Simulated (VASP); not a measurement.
# Settings for CdS: self-consistent run

CdS, P6_3mc (no. 186), 4 atoms in the cell. R2SCAN; PAW potentials Cd, S (PBE set). VASP 6.6.1.

Wanted: levels at the zone centre within 0.003 eV.

What the run is for: levels.

Levels at the zone centre: counted from the valence top at that point.

POSCAR:
```
CdS
1.0
    4.1500000000      0.0000000000      0.0000000000
   -2.0750000000      3.5940054257      0.0000000000
    0.0000000000      0.0000000000      6.7370000000
Cd S
2 2
Direct
    0.6666666667      0.3333333333      0.5000000000
    0.3333333333      0.6666666667      0.0000000000
    0.6666666667      0.3333333333      0.8750000000
    0.3333333333      0.6666666667      0.3750000000
```

The series start from Plane-wave cutoff (eV): 360; k-point mesh: 6 × 6 × 4; Precision mode (PREC): Accurate; Electronic threshold (eV): 1e-6; Bands in all (NBANDS): 30; Aspherical gradient terms in the spheres (LASPH): yes; Electronic algorithm: ALGO=Normal; Kinetic-energy density mixed (LMIXTAU): LMIXTAU=True; Placing of the Fermi level (EFERMI): EFERMI=MIDGAP. Each series keeps the choices made before it, and each single choice may use up half of a tolerance.

## Plane-wave cutoff (eV)

| Plane-wave cutoff (eV) | Levels at the zone centre, largest deviation (eV) | SCF iterations |
|---|---|---|
| 220 | 0.0154 | 31 |
| 280 | 0.0081 | 27 |
| 320 | 0.0080 | 28 |
| 360 | 0.0001 | 25 |
| 410 | 0.0017 | 26 |
| 480 | 0.0008 | 24 |
| 580 | 0.0001 | 26 |
| 720 (reference) | 0.0000 | 25 |

Chosen: 480, the loosest value from which every tighter one stays within half of the tolerance.

## k-point mesh

| k-point mesh | Levels at the zone centre, largest deviation (eV) | SCF iterations |
|---|---|---|
| 2 × 2 × 1 | 0.0675 | 21 |
| 3 × 3 × 2 | 0.0189 | 25 |
| 4 × 4 × 2 | 0.0047 | 26 |
| 5 × 5 × 3 | 0.0015 | 27 |
| 6 × 6 × 4 | 0.0005 | 24 |
| 8 × 8 × 4 | 0.0001 | 24 |
| 10 × 10 × 5 | 0.0001 | 24 |
| 12 × 12 × 7 (reference) | 0.0000 | 24 |

Chosen: 5 × 5 × 3.

## Precision mode (PREC)

| Precision mode (PREC) | Levels at the zone centre, largest deviation (eV) | SCF iterations | Time (s) |
|---|---|---|---|
| SingleN | 0.0005 | 34 | 34 |
| Normal | 0.0002 | 27 | 32 |
| Accurate (reference) | 0.0000 | 27 | 70 |

Chosen: SingleN.

## Electronic threshold (eV)

| Electronic threshold (eV) | Levels at the zone centre, largest deviation (eV) | SCF iterations | Time (s) |
|---|---|---|---|
| 0.001 | 0.0280 | 12 | 13 |
| 0.0001 | 0.0040 | 20 | 21 |
| 1e-5 | 0.0038 | 27 | 28 |
| 1e-6 | 0.0000 | 34 | 34 |
| 1e-7 (reference) | 0.0000 | 35 | 36 |

Chosen: 1e-6.

## Bands in all (NBANDS)

| Bands in all (NBANDS) | Levels at the zone centre, largest deviation (eV) | SCF iterations | Time (s) |
|---|---|---|---|
| 19 | 0.0001 | 26 | 20 |
| 20 | 0.0003 | 23 | 19 |
| 22 | 0.0010 | 24 | 22 |
| 24 | 0.0009 | 27 | 25 |
| 30 | 0.0001 | 34 | 34 |
| 42 (reference) | 0.0000 | 29 | 40 |

Chosen: 19.

## Aspherical gradient terms in the spheres (LASPH)

| Aspherical gradient terms in the spheres (LASPH) | Levels at the zone centre, largest deviation (eV) | SCF iterations | Time (s) |
|---|---|---|---|
| no | 0.0041 | 25 | 13 |
| yes (reference) | 0.0000 | 26 | 20 |

Chosen: yes; the one before it in the list is off by more than half of the tolerance.

## Electronic algorithm

| Electronic algorithm | Levels at the zone centre, largest deviation (eV) | SCF iterations | Time (s) |
|---|---|---|---|
| ALGO=Normal | 0.0000 | 26 | 20 |
| ALGO=Fast | 0.0009 | 27 | 28 |
| ALGO=VeryFast (reports convergence, but is far off) | 1.6558 | 43 | 42 |
| ALGO=All ISEARCH=1 | 0.0001 | 16 | 18 |
| ALGO=All ISEARCH=0 | 0.0001 | 16 | 17 |
| ALGO=Damped TIME=0.4 | 0.0000 | 24 | 18 |
| ALGO=Damped TIME=0.1 | 0.0001 | 43 | 34 |
| ALGO=Old Fast | 0.0009 | 20 | 20 |

Chosen: ALGO=All ISEARCH=0; it saves 3.6 s of 20.

All of these runs have EDIFF = 1e-6, as chosen above, so part of the differences may be unfinished self-consistency or another electronic state.

## Placing of the Fermi level (EFERMI)

| Placing of the Fermi level (EFERMI) | Levels at the zone centre, largest deviation (eV) | SCF iterations | Time (s) |
|---|---|---|---|
| EFERMI=MIDGAP | 0.0000 | 16 | 17 |
| EFERMI=LEGACY | 0.0000 | 16 | 18 |

Chosen: EFERMI=MIDGAP; no other choice that stays within half of the tolerance saves 30 % of the time.

## All choices together

| Input | Levels at the zone centre, largest deviation (eV) |
|---|---|
| the program's defaults (naive) | 0.0169 |
| chosen settings | 0.0019 |
| reference settings throughout | 0.0000 |

The tolerance is met.

Values of the reference run: Levels at the zone centre: 0, 0, 1.653 eV from the valence top at Gamma.

## The input

INCAR:
```
METAGGA = R2SCAN
ISMEAR = 0
SIGMA = 0.03
LWAVE = F
LCHARG = F
ISIF = 2
PREC = SingleN
LASPH = T
LREAL = F
ALGO = All
EDIFF = 1E-6
NELM = 120
GGA_COMPAT = F
ENCUT = 480
EFERMI = MIDGAP
LMIXTAU = T
KPAR = 2
NBANDS = 19
ISEARCH = 0
```

KPOINTS:
```
Automatic mesh
0
Gamma
  5 5 3
  0 0 0
```

Commands:
```
cat potpaw_PBE.64/Cd/POTCAR potpaw_PBE.64/S/POTCAR > POTCAR
mpirun -np 2 vasp_std > vasp.out
```

The chosen input took VASP 6.6.1 17 s on 2 cores (Intel Xeon Platinum 8375C @ 2.90GHz (Ice Lake)), a shared host.

## An input that fails: cutoff far too low

It runs to its end, but against the unchanged starting input it is off by 1.5440 eV in the levels at the zone centre.

Changes against the starting input:
```
- NELM = 120
- ENCUT = 360
+ NELM = 88
+ ENCUT = 120
```
